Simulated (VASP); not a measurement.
## From an unnamed-code input to VASP: RbCl (strained rocksalt)

Unnamed-code input

```yaml
crystal:
  lattice:
    - [0.0495871923, 3.3058128186, 3.3058128186]
    - [3.3058128186, 0.0495871923, 3.3058128186]
    - [3.3554000108, 3.3554000108, -1.0e-10]
  atoms:
    - { symbol: Rb, position: [0.0, 0.0, 0.0] }
    - { symbol: Cl, position: [0.5, 0.5, 0.5] }
kpoints:
  mp_grid: { grid: [6, 6, 6] }
  band_path:
    path:
      - [0.0, 0.0, 0.0]
      - [0.5, 0.0, 0.5]
      - [0.625, 0.25, 0.625]
      - [0.375, 0.375, 0.75]
      - [0.5, 0.5, 0.5]
      - [0.5, 0.25, 0.75]
    npoints: 1
hamiltonian:
  xc: pbe
scf:
  occupations: { method: fermi_dirac, width: 0.02 }
  n_extra_bands: 4
output:
  forces: true
  stress: true
  eigenvalues: true
  write_density: true
  write_potential: true
  elf: true
  volumetric_format: npy
```

**Question.** Translate this input to VASP.

**Answer.** 

INCAR

```
EDIFF = 1E-7
ENCUT = 520
NSW = 0
NBANDS = 15
SIGMA = 0.02
LASPH = .TRUE.
ISMEAR = -1
LCHARG = .FALSE.
GGA = PE
LREAL = .FALSE.
NELM = 120
ISIF = 2
IBRION = -1
PREC = Accurate
LWAVE = .FALSE.
```

KPOINTS

```
KPOINTS created by Atomic Simulation Environment
0
Gamma
6 6 6
0 0 0
```

KPOINTS_OPT

```
special points
6
Reciprocal
0.0000000000 0.0000000000 0.0000000000 1
0.5000000000 0.0000000000 0.5000000000 1
0.6250000000 0.2500000000 0.6250000000 1
0.3750000000 0.3750000000 0.7500000000 1
0.5000000000 0.5000000000 0.5000000000 1
0.5000000000 0.2500000000 0.7500000000 1
```

POSCAR

```
Rb Cl
 1.0000000000000000
     0.0495871922749999    3.3058128185750002    3.3058128185746249
     3.3058128185750002    0.0495871922749999    3.3058128185746249
     3.3554000107999999    3.3554000107999999   -0.0000000000507502
 Rb  Cl
   1   1
Cartesian
  0.0000000000000000  0.0000000000000000  0.0000000000000000
  3.3554000108249999  3.3554000108249995  3.3058128185492492
```

VASP ran with the recommended PBE PAW datasets (16 valence electrons in the cell). Other inputs would serve too.

```tsv
	unnamed code	VASP
gap between bands v and c	4.93 eV	4.93 eV
least direct gap	4.93 eV	4.93 eV
pressure	0.6 GPa	0.6 GPa
```

Each program uses its own PAW datasets. VASP's cell holds 16 valence electrons and the unnamed code's 16. The unnamed code's stress includes a Pulay correction; VASP's doesn't.

Time and hardware: the PBE single point behind this (2 atoms in its input) took 36 s on one MPI rank of Intel Xeon Platinum 8488C. Launch command: `mpirun -np 1 vasp_std`. The host was shared with other jobs.
